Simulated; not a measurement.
**What a trial cell of ScF relaxes into**

Level of theory: DFT PBE, scalar-relativistic, plane waves, PAW. Cutoff 420 eV, Gaussian smearing, Γ-centred meshes. Cell and atoms relax first on a coarse mesh, the cell is then made exact in the group found at 0.06 to 0.08 Å, and last on a converged mesh; the steps can't lower the symmetry of their start. A test start found moments, so the last steps have collinear spin.

This trial cell of ScF was written down by chemical analogy (R-3m, No. 166). Its size is a guess.

```
Sc F
1.0
     1.62500    0.93819    6.80000
    -1.62500    0.93819    6.80000
     0.00000   -1.87639    6.80000
Sc F
2 2
Direct
  0.72800 0.72800 0.72800
  0.27200 0.27200 0.27200
  0.11500 0.11500 0.11500
  0.88500 0.88500 0.88500
```

The zero of energy is the elements' standard structures at the same level (F₂ as a molecule); no fitted shifts are applied.

Task: What does it relax into?

Result: The symmetry stays R-3m (No. 166). The volume per atom grows by 11.3 %, from 15.6 to 17.3 Å³. The shortest distance goes from 2.17 Å (Sc–F) to 2.20 Å (Sc–F). Conventional cell: a = 3.274 Å, c = 22.379 Å. Sc is surrounded by 3 F at 2.20 Å; F is surrounded by 3 Sc at 2.20 Å.

```cif
data_structure
_symmetry_space_group_name_H-M 'R-3m:H'
_symmetry_Int_Tables_number 166
_cell_length_a 3.2736
_cell_length_b 3.2736
_cell_length_c 22.3794
_cell_angle_alpha 90.000
_cell_angle_beta 90.000
_cell_angle_gamma 120.000
_cell_volume 207.70
loop_
_atom_site_label
_atom_site_type_symbol
_atom_site_symmetry_multiplicity
_atom_site_Wyckoff_symbol
_atom_site_fract_x
_atom_site_fract_y
_atom_site_fract_z
_atom_site_occupancy
Sc1 Sc 6 c 0.00000 0.00000 0.72388 1
F1 F 6 c 0.33333 0.66667 0.77449 1
```

Task: How does it come out in energy, and is it a metal?

Result:

* Energy over the elements: −2.49 eV/atom
* Gap on the 12×12×12 mesh of the 4-atom cell: 0 eV (a metal)
* Net moment per atom: 0.36 μB
* Moment by site: Sc 0.3 (×2) μB

Whether it is stable depends on the other phases of the system, which aren't compared here.

The last run used collinear spin and Gaussian smearing of 0.10 eV. Weakly bound directions are ill-defined at this level, which has no dispersion term. The magnetic state reached may not be the lowest. A structure relaxed within its symmetry needn't be a true minimum. Site moments count only spheres around the atoms; the net moment includes the space between them.

Wall time of the runs with 4 atoms in the input, where recorded: PBE single point, 12 s; PBE cell relaxation (2 runs), 14 s to 11 min each. They ran on one thread of Intel Xeon Platinum 8375C (Ice Lake). Launch command: `dft run input.yaml --threads 1 --pin off --max-ram 2560MiB --backend cpu --events-out ev --progress --plain --runs-dir out`. Each time covers all that its run computed. The hosts were shared, and the program was a development build.
